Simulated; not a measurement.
# LaMg: the cost of one run

Program: an electronic-structure code. Level of theory: DFT r²SCAN + D3(BJ)-ATM, scalar-relativistic, plane waves, PAW. These are calculated values, not measurements.

## (1) Starting point

Symmetry: Pm-3m, No. 221, cubic system. Conventional cell: a = 3.965 Å, b = 3.965 Å, c = 3.965 Å, α = 90.00°, β = 90.00°, γ = 90.00°. La (site symmetry m-3m) is surrounded by 8 Mg at 3.43 Å. Mg (site symmetry m-3m) is surrounded by 8 La at 3.43 Å.

As a file:

```cif
data_structure
_symmetry_space_group_name_H-M 'P 1'
_symmetry_Int_Tables_number 1
_cell_length_a 3.9650
_cell_length_b 3.9650
_cell_length_c 3.9650
_cell_angle_alpha 90.000
_cell_angle_beta 90.000
_cell_angle_gamma 90.000
_cell_volume 62.33
loop_
_atom_site_label
_atom_site_type_symbol
_atom_site_fract_x
_atom_site_fract_y
_atom_site_fract_z
_atom_site_occupancy
La1 La 0.00000 0.00000 0.00000 1
Mg1 Mg 0.50000 0.50000 0.50000 1
```

An earlier run at PBE left this cell at 31.167 Å³/atom and 0.06 GPa (8×8×8 mesh), a metal on this mesh.

## (2) At the given cell

input.yaml

```yaml
crystal:
  lattice:
    - [3.9649987888, 0.0, 0.0]
    - [0.0, 3.9649987888, 0.0]
    - [0.0, 0.0, 3.9649987888]
  atoms:
    - { symbol: La, position: [0.0, 0.0, 0.0] }
    - { symbol: Mg, position: [0.5, 0.5, 0.5] }
basis:
  ecutwfc: 500
  ecutrho_ratio: 4
kpoints:
  mp_grid: { grid: [8, 8, 8] }
hamiltonian:
  xc: r2scan
  dispersion: d3bjatm
scf:
  occupations: { method: gaussian, width: 0.05 }
output:
  forces: true
  stress: true
  eigenvalues: true
```

The run is started by

```
$ dft run input.yaml --threads 4 --pin off --max-ram 6144MiB --backend cpu --events-out ev --progress --plain --runs-dir out
```

What time and memory should one allow on 4 threads of Arm Neoverse V1, shared host?

About 1.9 s, with a peak of 0.48 GiB.
